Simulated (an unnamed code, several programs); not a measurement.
Zn2TeS, ordered on the wurtzite lattice (P3m1) with 4 atoms a cell, relaxed with r2SCAN in the unnamed code (plane waves, PAW): it is trigonal, P3m1 (No. 156); conventional cell a = 4.070 Å, c = 6.685 Å, 23.97 Å³ an atom. S is surrounded by 4 Zn at 2.33–2.44 Å; Te is surrounded by 4 Zn at 2.58–2.64 Å; Zn is surrounded by 1 S at 2.33 Å and 3 Te at 2.58 Å; Zn is surrounded by 3 S at 2.44 Å and 1 Te at 2.64 Å. The cell was then scaled with its shape and fractional coordinates held, which makes it stiffer than a relaxed compression. Note: simulated data, non-magnetic, for a generated structure that need not be the stable one.

```csv
V (Å³/atom),E (meV/atom)
22.533,18.39
23.252,4.33
23.972,0.00
25.410,14.87
```

(1) Pass a cubic E = c₀ + c₁u + c₂u² + c₃u³, with u = V − 23.792 Å³, through these points.

(2) Where is the minimum, and what bulk modulus follows?

(3) Predict the energy and the pressure at the withheld volume, 24.691 Å³.

Results:

(1) c₀ = 0.25, c₁ = -2.853, c₂ = 8.379, c₃ = -0.6366 (meV and Å³).

(2) dE/du = 0 at u = +0.174, so V₀ = 23.97 Å³. B = V₀ d²E/dV² = 23.97 × (2c₂ + 6c₃u) = 23.97 × 16.096 = 386 meV/Å³, and 1 meV/Å³ is 0.16022 GPa: 62 GPa. A third-order Birch-Murnaghan fit to all five points gives 23.97 Å³ and 61 GPa.

(3) With u = +0.899: E ≈ 3.99 meV and P = −dE/dV ≈ -1.71 GPa. The run gives 3.93 meV and, from its stress, -1.70 GPa.

Cost: 5 of the runs behind this (r2SCAN single point; inputs of 4 atoms) needed 7.3 to 8.4 s of wall time each (median 8.1 s), on 2 threads of Arm Neoverse V2. Launch command: `dft run input.yaml --threads 2 --pin off --max-ram 2764MiB --backend cpu --events-out ev --progress --plain --runs-dir out`. The hosts were shared, so the times are rough. The unnamed code was a development build.
